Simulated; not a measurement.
Computed with an electronic-structure code, DFT PBE, scalar-relativistic, plane waves, PAW. Settings: cutoff 420 eV, Γ-centred meshes spaced at most about 0.3 Å⁻¹, and about 0.25 Å⁻¹ or finer for metals (2π included), Gaussian smearing. No spin polarisation.

These are static total energies at zero pressure.

Question: Order these relaxed structures of Zr₂F₃ by energy, lowest first, with the energy over the lowest of them.
1. Space group P-4m2 (No. 115), tetragonal, a = 3.156 Å, c = 6.940 Å. Zr is surrounded by 3 F at 2.30–2.34 Å, 4 F at 2.55 Å and 4 Zr at 3.16 Å; around F on a site of symmetry 2mm lie 1 Zr at 2.34 Å, 4 F at 2.49 Å and 4 Zr at 2.55 Å; F on a site of symmetry -4m2 is surrounded by 4 Zr at 2.30 Å.
2. Space group P6/mmm (No. 191), hexagonal, a = 5.214 Å, c = 4.183 Å. Zr is surrounded by 2 F at 2.09 Å, 3 F at 3.01 Å and 3 Zr at 3.01 Å; F on a site of symmetry -6m2 has 2 Zr at 2.09 Å; F on a site of symmetry 6/mmm has 6 Zr at 3.01 Å.
3. Space group P-3m1 (No. 164), trigonal, a = 4.118 Å, c = 4.823 Å. Around Zr lie 8 F at 2.41–2.53 Å and 3 Zr at 2.94 Å; F on a site of symmetry -3m is surrounded by 6 Zr at 2.53 Å and 6 F at 2.84 Å; F on a site of symmetry 3m is surrounded by 5 Zr at 2.41–2.47 Å and 6 F at 2.84–2.94 Å.

Answer: 1 (0 meV/atom), 3 (126 meV/atom), 2 (176 meV/atom). Counting F atoms around Zr (those within 1.25 times the shortest such distance or 1.15 times the sum of covalent radii, 1.27 where that leaves under three): cell 1 has Zr 7; cell 3 has Zr 8; cell 2 has Zr 2. All come from invented guesses. The lowest form computed isn't among them: it has space group P-3m1 (No. 164), 15.4 Å³/atom and lies 254 meV/atom below the best shown.

In P-4m2, P-3m1, P6/mmm an odd number of electrons in the primitive cell allows no gap without spin; a larger cell or a magnetic state could open one. A magnetic state wasn't ruled out in cells without spin, among them P-4m2, P-3m1, P6/mmm. Cells relaxed within their symmetry can be saddle points. Some structure types and database cells were kept out of the candidates from the start, so a known form may be missing.
